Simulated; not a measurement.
Computed with DFT PBE, scalar-relativistic, plane waves, PAW. Settings: cutoff 420 eV, Γ-centred meshes spaced at most about 0.3 Å⁻¹ (2π included), Gaussian smearing. No spin polarisation.

Each guess is relaxed in cell and atoms at zero pressure, on a coarse mesh first where it starts far from rest and then on a converged one. The steps can't lower the symmetry of the start, but it can rise. Energies are static (0 K, no zero-point motion).

Two unrelaxed guesses for SnGeTe2:

A.

```xyz
8
Lattice="4.7805 0.0000 0.0000 0.0000 4.0748 0.0000 0.0000 0.0000 11.9604" Properties=species:S:1:pos:R:3 pbc="T T T"
Sn    1.8511    3.0561    7.5630
Sn    2.9294    1.0187    4.3974
Ge    0.5391    3.0561    1.5828
Ge    4.2414    1.0187   10.3775
Te    2.4009    3.0561   10.2307
Te    4.7699    3.0561    4.2505
Te    2.3796    1.0187    1.7297
Te    0.0106    1.0187    7.7099
```

B.

```xyz
4
Lattice="2.1233 1.2259 7.4591 -2.1233 1.2259 7.4591 0.0000 -2.4517 7.4591" Properties=species:S:1:pos:R:3 pbc="T T T"
Sn    0.0000    0.0000   11.1017
Ge    0.0000    0.0000   22.2904
Te    0.0000    0.0000    5.9164
Te    0.0000    0.0000   17.1051
```

Question: Do they relax into the same structure? If not, which is lower?

Answer: No. B ends lower, by 13 meV/atom. A: P2_1/m at 29.1 Å³/atom → P2_1/m at 30.7 Å³/atom; B: R3m at 29.1 Å³/atom → R3m at 30.5 Å³/atom. Counting Te atoms around Ge and Sn (those within 1.25 times the shortest such distance or 1.15 times the sum of covalent radii, 1.27 where that leaves under three; a plus sign parts nearer from farther groups), the end of A has Sn 6, Ge 4+2 and the end of B has Sn 3+3, Ge 3+3. End of A. Conventional cell: a = 4.512 Å, b = 4.379 Å, c = 12.449 Å, β = 90.3°. Around Sn lie 6 Te at 3.12–3.23 Å; around Ge lie 4 Te at 2.89–3.05 Å and 2 Te at 3.42 Å; Te on its first site has 3 Ge at 2.89–3.02 Å, 1 Sn at 3.18 Å and 2 Ge at 3.42 Å; 1 more site not described. End of B. Conventional cell: a = 4.370 Å, c = 22.156 Å. Around Sn lie 3 Te at 3.05 Å and 3 Te at 3.37 Å; around Ge lie 3 Te at 2.91 Å and 3 Te at 3.21 Å; Te on its first site has 3 Ge at 2.91 Å and 3 Sn at 3.37 Å; 1 more site not described.

Cells without such a test can be saddle points. Shaken at random and relaxed again, the end of B came back. These runs have no spin–orbit coupling, which can matter for Te.
